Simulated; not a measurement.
Method: DFT PBE, scalar-relativistic, plane waves, PAW. Cutoff 420 eV, Γ-centred meshes of about 0.25 Å⁻¹ or finer for metals and 0.3 Å⁻¹ for insulators (2π included), Gaussian smearing. No spin polarisation.

Relaxed structures of LaZr₄O₃, with energies over the first row. Coordination counts O atoms around La and Zr (those within 1.25 times the shortest such distance or 1.15 times the sum of covalent radii; a plus sign parts nearer from farther groups; the shortest distance is added where it is long for a bond; a slash parts the counts of unlike sites).

| # | form | sites | V (Å³/atom) | coordination | ΔE (meV/atom) |
| --- | --- | --- | --- | --- | --- |
| 1 | P-3m1 | La 1a; Zr 2d, 2d; O 1b, 2d | 16.3 | La 6, Zr 3 | 0 |
| 2 | I4/mmm | La 2a; Zr 4e, 4e; O 2b, 4e | 16.4 | La 6, Zr 1/5 | 121 |

A further structure, relaxed alike:

```yaml
crystal:
  lattice:
    - [3.21231, 0.00000, 0.00000]
    - [-1.60615, 2.78194, 0.00000]
    - [0.00000, 0.00000, 14.44729]
  atoms:
    - { symbol: La, position: [0.00000, 0.00000, 0.00000] }
    - { symbol: Zr, position: [0.66667, 0.33333, 0.40043] }
    - { symbol: Zr, position: [0.33333, 0.66667, 0.59957] }
    - { symbol: Zr, position: [0.66667, 0.33333, 0.79405] }
    - { symbol: Zr, position: [0.33333, 0.66667, 0.20595] }
    - { symbol: O, position: [0.00000, 0.00000, 0.30900] }
    - { symbol: O, position: [0.00000, 0.00000, 0.69100] }
    - { symbol: O, position: [0.00000, 0.00000, 0.50000] }
```

Question: Place it among the others.

Answer: It is the highest, 255 meV/atom above row 1, with space group P-3m1 (No. 164) and 16.1 Å³/atom. Counting O atoms around La and Zr, this cell has La 2+12 from 4.5 Å, Zr 3/6 and row 1 has La 6, Zr 3. Around La lie 6 La at 3.21 Å and 6 Zr at 3.51 Å; Zr on its first site is surrounded by 6 O at 2.28–2.35 Å and 9 Zr at 3.21–3.37 Å; Zr on its second site is surrounded by 3 O at 2.38 Å, 9 Zr at 3.21–3.37 Å and 3 La at 3.51 Å; around O on a site of symmetry 3m lie 6 Zr at 2.28–2.38 Å and 1 O at 2.76 Å; 1 more site not described.

In P-3m1 at 16.3 Å³/atom, I4/mmm, P-3m1 at 16.1 Å³/atom an odd number of electrons in the primitive cell allows no gap without spin; a larger cell or a magnetic state could open one. Trial moments fell under 0.15 μB along the way in P-3m1 and I4/mmm; another start might hold them. With atoms moved at random, row 1 came back. Row 2 and the further cell had no clear such test and can be saddle points.

Wall time of the runs, where recorded: PBE single point (3 runs, 8 atoms), 15 to 54 s each on one thread; PBE cell relaxation (3 runs, 8 atoms), 44 s to 3.3 min each on one thread; PBE phonon run, 20 min on 3 threads. They ran on Intel Xeon 6975P-C (Granite Rapids). Launch command of the longest: `dft run input.yaml --threads 3 --pin off --max-ram 7680MiB --backend cpu --events-out ev --progress --plain --runs-dir out`. This isn't a like-for-like benchmark. The hosts were shared with other jobs. The program was a development build.
